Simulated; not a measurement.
**SrNiN2 single point**

input.yaml

```yaml
crystal:
  lattice:
    - [3.646443, 0.071179, -0.01731]
    - [1.66061, -8.304125, 0.0866]
    - [0.018925, 0.045584, -3.871872]
  atoms:
    - { symbol: Sr, position: [0.346172, 0.35974, 0.719196] }
    - { symbol: Sr, position: [0.678796, 0.666236, 0.30043] }
    - { symbol: Ni, position: [0.055763, 0.882339, 0.755036] }
    - { symbol: Ni, position: [0.921629, 0.11463, 0.320064] }
    - { symbol: "N", position: [0.952898, 0.116158, 0.756728] }
    - { symbol: "N", position: [0.057495, 0.867552, 0.202472] }
    - { symbol: "N", position: [0.194168, 0.644203, 0.759372] }
    - { symbol: "N", position: [0.855835, 0.356716, 0.221478] }
kpoints:
  mp_grid: { grid: [5, 2, 5], shift: [0.5, 0.0, 0.5] }
magnetization:
  spin_polarized: false
scf:
  occupations: { method: fermi_dirac }
  lower_state_search: "off"
  max_iter: 200
hamiltonian:
  pseudopotentials: { kind: paw }
  xc: r2scan
total_charge: -2
basis:
  ecutwfc: 500
  fft_grid_basis: typed
output:
  forces: true
  stress: true
  eigenvalues: true
  bader: true
  populations: true
  elf: true
  write_potential: true
  volumetric_format: npy
  dos:
    e_range: [-12, 8]
    de: 0.05
    projected: { site_lists: { "N": ["N"], Ni: [Ni], Sr: [Sr] } }
checkpoint:
  read: saved_state
```

The run starts from an earlier solution of this cell. 

Parts of the output:

```
Pseudopotentials: kind: paw
Pseudopotential: Sr, paw, valence charge 10, recommended cutoff 500 eV (meta_gga), Sr.paw
Pseudopotential: Ni, paw, valence charge 18, recommended cutoff 500 eV (meta_gga), Ni.paw
Pseudopotential: N, paw, valence charge 5, recommended cutoff 500 eV (meta_gga), N.paw
Functional definition: r2SCAN
  exchange = r2scan_x(k0 = k0, k1 = k1, a1 = a1)
  correlation = r2scan_c
Crystal: 8 atoms, lattice volume = 117.682 Å³
Basis set: ecut = 500 eV, 2983 PW (Γ), exchange–correlation on 108×256×120 points (64 copies of the dense FFT grid, shifted against one another)
Bands: 47, of which v1, the nominal top of the filled ones, is band 39 counted from 1 (38 counted from 0)
Symmetry: 1 space group operations
Space group: P1 (ITA 1), of the structure as read, at distance tolerance 4.9e-5 Å
k-points: 26 of 50 (time reversal used)
Initial density: read from a saved state, or passed on in memory by an earlier SCF of this step, an earlier step, the calling program or the single point that the run made first
Functional: x = r2scan, c = r2scan; τ floored in thin density (d = 2e-4 eV/Å³)
SCF iter   1: F=-20320.2308 eV  Δρ=7.56e-3  dr2=1.11e-2  dr2_τ=8.46e-1
SCF iter   2: F=-20320.2536 eV  Δρ=5.54e-3  dr2=1.68e-2  dr2_τ=1.95e-3
SCF iter   3: F=-20320.2652 eV  Δρ=3.77e-3  dr2=4.23e-3  dr2_τ=1.42e-3
SCF iter   4: F=-20320.2685 eV  Δρ=1.69e-3  dr2=2.85e-4  dr2_τ=3.70e-4
SCF iter   5: F=-20320.2684 eV  Δρ=7.04e-4  dr2=3.70e-4  dr2_τ=3.11e-5
SCF iter   6: F=-20320.2684 eV  Δρ=5.81e-4  dr2=3.37e-4  dr2_τ=5.33e-6
SCF iter   7: F=-20320.2686 eV  Δρ=2.80e-4  dr2=7.87e-5  dr2_τ=1.81e-6
SCF iter   8: F=-20320.2687 eV  Δρ=6.21e-5  dr2=4.64e-6  dr2_τ=1.29e-7
SCF iter   9: F=-20320.2687 eV  Δρ=2.96e-5  dr2=2.54e-6  dr2_τ=1.47e-7
SCF iter  10: F=-20320.2687 eV  Δρ=2.20e-5  dr2=7.29e-7  dr2_τ=1.28e-8
SCF iter  11: F=-20320.2687 eV  Δρ=9.03e-6  dr2=1.58e-7  dr2_τ=2.64e-9
SCF iter  12: F=-20320.2687 eV  Δρ=7.19e-6  dr2=6.04e-8  dr2_τ=3.07e-9
Free energy (F): -20320.2687 eV
Harris-Foulkes:  -20320.2687 eV  (|F-HF|=5.38e-8)
Internal energy: -20320.0568 eV  (E = F + TS)
E sigma→0 (E₀):  -20320.1628 eV
Entropy (-TS):   -0.2119 eV (-26.482 meV/atom)
Fermi energy:    9.4493 eV
--- Forces (eV/Å), atoms counted from 1 ---
  atom   1  Sr    -0.2094     1.0039    -0.6315
  atom   2  Sr    -0.2415     0.3223     1.0254
  atom   3  Ni     0.2235    -0.0134     1.0617
  atom   4  Ni     0.5671    -0.6746     3.5588
  atom   5  N     -0.0334     1.5674    -1.5085
  atom   6  N      0.2657    -2.2703    -2.4590
  atom   7  N     -0.2022    -0.6081     0.0102
  atom   8  N     -0.3698     0.6727    -1.0571
--- Stress (GPa, compression-positive) ---
      -10.8091      -1.6626       0.3901
       -1.6626     -20.7559       1.2285
        0.3901       1.2285     -15.4192
  P = ⅓ Tr σ = -15.6614 GPa (-156.614 kbar)
--- Bader charges: 8 sites ---
  site symbol  charge [e]  shift [e]
     0     Sr      1.3417     0.0001
     1     Sr      1.3342     0.0002
     2     Ni      0.6403     0.0103
     3     Ni      0.6178     0.0082
     4      N     -1.2600     0.0091
     5      N     -1.3207     0.0068
     6      N     -1.6862     0.0015
     7      N     -1.6672     0.0008
```

Absolute energies hang on the potentials; compare differences alone.

Origin: a cell with some sites substituted, so it need not be a known compound. Caveats: no spin polarisation, so a magnetic state may lie lower; the k mesh is coarse if the cell is a metal; atoms or cell far from equilibrium; charged cell with a uniform background.

Timing: the run behind this (8 atoms in its input) needed 69 s (wall time) on 2 threads (processor not recorded). The program was a development build.
